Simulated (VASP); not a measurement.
A run of VASP 6.6.1 is set up as follows.

Contents of INCAR:

```
SYSTEM = InP
ALGO = Fast ; EDIFF = 1E-6
ENCUT = 520 ; GGA = PE
ISIF = 2 ; ISMEAR = -1
LASPH = .TRUE. ; LCHARG = .FALSE.
LREAL = .FALSE. ; LWAVE = .FALSE.
NBANDS = 16 ; NELM = 100
PREC = Accurate ; SIGMA = 0.02
```

File KPOINTS:

```
k-points
0
G
  8 8 8
  0 0 0
```

Contents of POSCAR:

```
InP
1.0
   -0.0820264338      2.9503319544      2.9503319544
    2.9503319544     -0.0820264338      2.9503319544
    2.9503319544      2.9503319544     -0.0820264338
In P
1 1
Direct
   -0.0021462522     -0.0021462522     -0.0021462522
    0.2521462522      0.2521462522      0.2521462522
```

Potentials or basis: VASP PAW PBE potentials, release 64 (In_d, P).

Launch:

```sh
$ cat potpaw_PBE.64/In_d/POTCAR potpaw_PBE.64/P/POTCAR > POTCAR
$ mpirun -np 1 vasp_std > vasp.out
```

**Question.** Predict the pressure.

**Answer.** -0.7 GPa.

**Question.** Estimate the largest force.

**Answer.** 0.015 eV/Å.

**Question.** What does it give for the band gap on the k mesh?

**Answer.** 0.26 eV, direct.

Stress tensor (GPa, compression positive):
```
-0.68  1.12  1.12
 1.12 -0.68  1.12
 1.12  1.12 -0.68
```

Caveat: spin-orbit coupling is left out, which moves the levels of the heavy elements.

The PBE single point behind this (2 atoms in its input) needed 39 s (wall time) on one MPI rank of Intel Xeon Platinum 8259CL (Skylake/Cascade Lake). The host was shared, so the time is rough.
